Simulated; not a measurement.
## Property card for Bi2Se3

All numbers below come from an electronic-structure code, DFT PBE, scalar-relativistic, plane waves, PAW.

Settings: cutoff 420 eV, Γ-centred mesh 6×6×4 on the computed 5-atom cell, Gaussian smearing of 0.02 eV; no spin polarisation.

The structure is relaxed at this level of theory with its symmetry kept, and needn't be the ground state of this composition.

Space group P-3m1 (No. 164). a = 4.185 Å, b = 4.185 Å, c = 10.686 Å, α = 90.00°, β = 90.00°, γ = 120.00°
```json
{"atom": "Bi", "site": "2d", "symmetry": "3m.", "x": "0.6667", "y": "0.3333", "z": "0.8175"}
{"atom": "Se", "site": "2d", "symmetry": "3m.", "x": "0.6667", "y": "0.3333", "z": "0.3291"}
{"atom": "Se", "site": "1a", "symmetry": "-3m.", "x": "0.0000", "y": "0.0000", "z": "0.0000"}
```

* Space group: P-3m1 (No. 164)
* Volume per atom: 32.42 Å³
* Formation energy from the elements' standard states (uncorrected): -0.391 eV/atom
* Kohn–Sham band gap: 0.76 eV, indirect from (-0.003, 0.172, 0.383) to Γ
* Orbital (Löwdin) character of the top 1 eV of the valence band: Se 4p 90 %
* Orbital (Löwdin) character of the lowest 1 eV of the conduction band: Bi 6p 64 %, Se 4p 24 %, Se 4s 8 %
* Electron masses at the edge by direction of the standard setting (m_e; one valley, along these axes only; no spin-orbit coupling): x: 0.11; y: 0.11; z: 1.2
* Hole masses at the edge by direction of the standard setting (m_e; one valley, along these axes only; no spin-orbit coupling): x: 2.7; y: 0.54; z: 0.65
* Electronic dielectric constant xx, yy, zz (independent particles): 17.9, 17.9, 14.8
* Bader charge by site (e): Bi (2 in the cell) 1.04, Se (2 in the cell) -0.62, Se (1 in the cell) -0.84

Spin-orbit coupling is left out, which matters for the bands of heavy elements. The cell holds layers, chains or molecules and no dispersion correction was added, so their binding is poorly described.

The cell was found from a structure generator's guess, not taken from experiment. Kohn–Sham gaps at this level usually fall short of measured ones. Löwdin shares on free-atom orbitals overweight diffuse shells in the empty bands.

Cost: 4 of the runs behind this (inputs of 5 atoms) needed 42 s to 8.1 min of wall time each, on one thread of Arm Neoverse V1. For example: PBE cell relaxation (2 runs), 42 s to 1.8 min each; PBE single point, 88 s. Launch command: `dft run input.yaml --threads 1 --pin off --max-ram 2560MiB --backend cpu --events-out ev --progress --plain --runs-dir out`. This isn't a like-for-like benchmark. The hosts were shared with other jobs. The program was a development build.
